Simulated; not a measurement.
A 12-atom cell of Hf₃SiO₈ built on tetragonal HfO2 (relaxed group Pmm2) (no longer in that coordination) was relaxed with 3 functionals in a plane-wave code, cell and atoms free, the symmetry of the start kept (meshes: PBE 8×4×6, r2SCAN 6×4×4, PBEsol 6×4×4). No spin polarisation. The prototype was imposed, so other structures may be more stable.

The PBEsol result:
Space group Pmm2 (No. 25). a = 3.404 Å, b = 7.067 Å, c = 5.336 Å, α = 90.00°, β = 90.00°, γ = 90.00°
```csv
atom,site,symmetry,x,y,z
Hf,2h,m..,0.5000,0.2419,0.4880
Hf,1a,mm2,0.0000,0.0000,0.9743
O,1c,mm2,0.5000,0.0000,0.2643
O,2g,m..,0.0000,0.2802,0.1636
O,2g,m..,0.0000,0.2396,0.6834
O,1c,mm2,0.5000,0.0000,0.7769
Si,1b,mm2,0.0000,0.5000,0.0266
O,1d,mm2,0.5000,0.5000,0.3862
O,1d,mm2,0.5000,0.5000,0.9017
```

Space group Pmm2 (No. 25), orthorhombic; a = 3.404 Å, b = 7.067 Å, c = 5.336 Å in the conventional setting, 10.70 Å³ an atom. Hf is surrounded by 7 O at 1.90–2.44 Å; Hf is surrounded by 8 O at 2.00–2.30 Å; O is surrounded by 4 Hf at 2.09–2.30 Å; O is surrounded by 1 Si at 1.72 Å and 3 Hf at 2.22–2.44 Å; O is surrounded by 3 Hf at 2.00–2.30 Å; O is surrounded by 4 Hf at 2.00–2.30 Å; Si is surrounded by 4 O at 1.72–1.83 Å; O is surrounded by 2 Hf at 1.90 Å (further sites aren't listed).

(1) Order the functionals by the relaxed volume, smallest first.
A. PBE
B. PBEsol
C. r2SCAN

(2) How does the cell change with PBE?

(3) What lattice does r2SCAN give?

(4) Held at the r2SCAN cell, what mean stress does PBE find, and does its sign point to its own minimum?

## Answers

(1) B (10.70 Å³/atom), C (10.85 Å³/atom), A (11.16 Å³/atom).

(2) a = 3.431 Å, b = 7.163 Å, c = 5.447 Å; the volume differs by +4.3 % from PBEsol's. Hf has 7 O at 1.92–2.48 Å; Hf has 8 O at 2.01–2.34 Å; O has 4 Hf at 2.11–2.34 Å (further sites aren't listed).

(3) a = 3.392 Å, b = 7.130 Å, c = 5.384 Å; the volume differs by +1.4 % from PBEsol's. Around Hf lie 7 O at 1.90–2.44 Å; around Hf lie 8 O at 2.00–2.30 Å; around O lie 4 Hf at 2.10–2.30 Å (further sites aren't listed).

(4) Yes. PBE +6.18 GPa, and its relaxed volume is +2.8 % from r2SCAN's. Compression counts positive, so a positive stress asks for a larger cell.

Wall times with 12 atoms in the input: PBE band structure, 7.9 s; r2SCAN relaxation, 36 s; PBE relaxation, 43 s; PBEsol relaxation, 3.3 min. They ran on one NVIDIA H100 GPU, with 2 threads of AMD EPYC 7R13 (Zen 3). Each time covers all that its run computed. The hosts were shared, so the times are rough. The program was a development build.
